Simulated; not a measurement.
All numbers below come from DFT PBE, scalar-relativistic, plane waves, PAW. Settings: cutoff 420 eV, Γ-centred meshes spaced at most about 0.3 Å⁻¹ (2π included), Gaussian smearing. No spin polarisation in the final relaxations.

These are static total energies at zero pressure.

Two relaxed structures of Al3GaN4:

A.

```
CELL_PARAMETERS angstrom
-2.06124 2.06124 4.12766
2.06124 -2.06124 4.12766
2.06124 2.06124 -4.12766
ATOMIC_POSITIONS crystal
Al 0.50000 0.50000 0.00000
Al 0.25000 0.75000 0.50000
Al 0.75000 0.25000 0.50000
Ga 0.00000 0.00000 0.00000
N 0.74382 0.74382 0.00000
N 0.25618 0.25618 0.00000
N 0.50000 0.00000 0.50000
N 0.00000 0.50000 0.50000
```

B.

```
CELL_PARAMETERS angstrom
3.14201 0.00000 0.00000
0.00000 3.14201 0.00000
0.00000 0.00000 8.85999
ATOMIC_POSITIONS crystal
Al 0.00000 0.00000 0.75417
Al 0.50000 0.50000 0.00000
Al 0.00000 0.00000 0.24583
Ga 0.50000 0.50000 0.50000
N 0.50000 0.00000 0.87697
N 0.00000 0.50000 0.12303
N 0.50000 0.00000 0.36721
N 0.00000 0.50000 0.63279
```

Problem. Which is lower in energy, and by how much?

Solution. B is lower, by 253 meV/atom. A has Al and Ga ordered on rock salt sites, space group I4/mmm (No. 139), 8.8 Å³/atom and a gap of 2.28 eV on its mesh; B has Al and Ga ordered on zinc blende sites, space group P-4m2 (No. 115), 10.9 Å³/atom and a gap of 3.21 eV. Counting N atoms around Al and Ga (those within 1.25 times the shortest such distance or 1.15 times the sum of covalent radii), A has Al 6, Ga 6 and B has Al 4, Ga 4. The lower one is the more open, so pressure narrows the difference. In A, around Al on a site of symmetry 4/mmm lie 6 N at 2.01–2.06 Å; around Ga lie 6 N at 2.06–2.11 Å; around N on a site of symmetry 4mm lie 5 Al at 2.01–2.06 Å and 1 Ga at 2.11 Å; 2 more sites not described. In B, Al on a site of symmetry 2mm has 4 N at 1.90–1.91 Å; around Ga lie 4 N at 1.96 Å; N on its first site has 4 Al at 1.91 Å; 2 more sites not described. Both come from invented guesses. A third cell relaxed alike, in P3m1, lies 14 meV/atom below the lower of the two.

Kohn–Sham gaps at this level usually fall short of measured ones. Cells relaxed within their symmetry can be saddle points.

Time and hardware: 3 of the runs behind this (PBE cell relaxation; inputs of 8 atoms) took 59 to 89 s of wall time each, on one thread of Intel Xeon at 2.5 GHz (Skylake/Cascade Lake). Launch command: `dft run input.yaml --threads 1 --pin off --max-ram 2560MiB --backend cpu --events-out ev --progress --plain --runs-dir out`. The hosts were shared, and the program was a development build.
